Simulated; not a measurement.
Cu Kα1 powder pattern (kinematic, no thermal factors).
```tsv
2θ (°)	relative intensity
18.30	27
18.53	27
20.54	33
26.16	9
28.42	24
32.67	42
33.62	39
34.02	8
37.10	13
37.57	7
37.82	17
38.31	9
39.13	100
41.78	2
42.10	2
43.52	13
46.37	48
47.08	46
47.39	3
50.34	7
50.62	6
51.29	4
53.83	1
55.02	16
55.27	18
55.36	3
57.00	6
57.77	15
58.73	3
58.81	3
58.82	2
59.59	4
60.48	3
61.14	2
61.14	6
61.74	2
62.14	2
64.91	5
66.27	11
67.97	10
68.45	4
68.76	3
69.25	3
70.29	2
70.67	4
71.32	12
71.69	1
75.09	2
75.48	22
77.09	21
78.75	3
79.03	2
79.78	1
80.65	2
83.44	4
83.52	3
84.09	11
85.25	7
85.53	4
85.77	7
86.42	3
86.99	2
87.52	2
88.23	2
88.92	1
89.30	2
```

The pattern is computed from a structure relaxed with the program, DFT PBE, scalar-relativistic, plane waves, PAW. No spin polarisation. Its elements are Ni, Pt, Si.

Problem. Give the structure.

Solution. Si₃Ni₂Pt.
Space group Pmmn:1 (No. 59). a = 3.321 Å, b = 9.568 Å, c = 4.843 Å, α = 90.00°, β = 90.00°, γ = 90.00°
| atom | site | symmetry | x | y | z |
| --- | --- | --- | --- | --- | --- |
| Si | 4e | m.. | 0.5000 | 0.3231 | 0.8441 |
| Si | 2b | mm2 | 0.5000 | 0.0000 | 0.8362 |
| Ni | 4e | m.. | 0.5000 | 0.3328 | 0.3335 |
| Pt | 2b | mm2 | 0.5000 | 0.0000 | 0.3362 |

A pattern alone doesn't exclude other cells with like lines; this is the one computed.

The structure comes from a generated guess; another structure or a mixture of phases may lie lower.

Wall times with 12 atoms in the input, where recorded: PBE single point, 60 s; PBE cell relaxation, 2.3 min. They ran on 4 threads of Intel Xeon Platinum 8488C (Sapphire Rapids). The times give a sense of scale, and aren't a controlled comparison. The hosts were shared, so the times are rough. The program was a development build.
